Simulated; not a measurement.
## Al3InAs4: stable or not

It was reached by relaxing an invented guess, and it needn't be the stable form of this composition.

Method: DFT PBE, scalar-relativistic, plane waves, PAW. Settings of the last relaxation (8-atom cell): 420 eV, 6×6×6 k points, Gaussian smearing of 0.02 eV, no spin polarisation.

```
CELL_PARAMETERS angstrom
5.83549 0.00000 0.00000
0.00000 5.83549 0.00000
0.00000 0.00000 5.83549
ATOMIC_POSITIONS crystal
Al 0.50000 0.00000 0.00000
Al 0.00000 0.00000 0.50000
Al 0.00000 0.50000 0.00000
In 0.50000 0.50000 0.50000
As 0.76063 0.23937 0.76063
As 0.76063 0.76063 0.23937
As 0.23937 0.23937 0.23937
As 0.23937 0.76063 0.76063
```

The zero of energy is the elements' standard structures at the same level; no fitted shifts are applied.

Question: These tests were run: energy against the elements; random kick, then relaxation without symmetry; phonons at Γ. What do they show?

Answer:

```
                                         test                       result
                  energy against the elements               −0.415 eV/atom
random kick, then relaxation without symmetry                      returns
                                 phonons at Γ  lowest optical mode 69 cm⁻¹
```

It fails none of these tests. Whether a mixture of other phases lies lower isn't tested here. Phonons away from Γ weren't computed.

The reference form of As is held partly by dispersion forces, which this level lacks. The kick test ran on a coarse mesh. The run for the phonons used a 6×6×6 k mesh.

Wall-clock times, where recorded: PBE single point (8 atoms), 2.2 s; PBE cell relaxation (8 atoms), 10 s; PBE phonon run, 3.7 min. They ran on 4 threads of Intel Xeon Platinum 8375C (Ice Lake). Launch command: `dft run input.yaml --threads 4 --pin off --max-ram 8192MiB --backend cpu --events-out ev --progress --plain --runs-dir out`. Each time covers all that its run computed. The hosts were shared with other jobs. The program was a development build.
